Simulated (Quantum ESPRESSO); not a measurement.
Input of a Quantum ESPRESSO 7.5 run:

pw.in

```
&CONTROL
  calculation = 'scf'
  prefix = 'pwscf'
  outdir = './tmp'
  pseudo_dir = './pseudo'
  tprnfor = .true.
  tstress = .true.
  disk_io = 'nowf'
/
&SYSTEM
  ibrav = 0
  nat = 3
  ntyp = 2
  ecutwfc = 36
  ecutrho = 216
  nbnd = 23
  occupations = 'smearing'
  smearing = 'gaussian'
  degauss = 0.00367493
/
&ELECTRONS
  conv_thr = 1.2d-07
  electron_maxstep = 120
  mixing_beta = 0.3
  mixing_ndim = 12
/
ATOMIC_SPECIES
Ti    47.8670 Ti.GGA_PBE-JTH.UPF
I    126.9045 I.GGA_PBE-JTH.UPF
CELL_PARAMETERS angstrom
   0.0000000000    3.6670445300    3.6670445300
   3.6670445300    0.0000000000    3.6670445300
   3.6670445300    3.6670445300    0.0000000000
ATOMIC_POSITIONS crystal
Ti     0.0000000000    0.0000000000    0.0000000000
I      0.2500000000    0.2500000000    0.2500000000
I      0.7500000000    0.7500000000    0.7500000000
K_POINTS automatic
5 5 5 0 0 0
HUBBARD {ortho-atomic}
U Ti-3d 2.0
```

Potentials or basis: JTH 2.0 PBE.

Command:

```sh
$ OMP_NUM_THREADS=1 pw.x -in pw.in > pw.out
```

Problem. Estimate the band gap on the k mesh.

Solution. None (metal or under the smearing width).

Problem. Predict the pressure.

Solution. -1.5 GPa.

Eigenvalues of the final occupation matrices:
```tsv
site	spin	trace	eigenvalues
Ti 1 3d	each	1.47	0.16 0.16 0.16 0.49 0.49
```

Caveat: the cutoff is low for these files, which shifts pressure and relaxed volume; U without spin polarisation on a metal has little footing. Spin-orbit coupling is left out, which matters for the levels of I.

The PBE+U single point behind this (3 atoms in its input) took 25 s (wall time) on one thread of Arm Neoverse V1. The host was shared with other jobs.
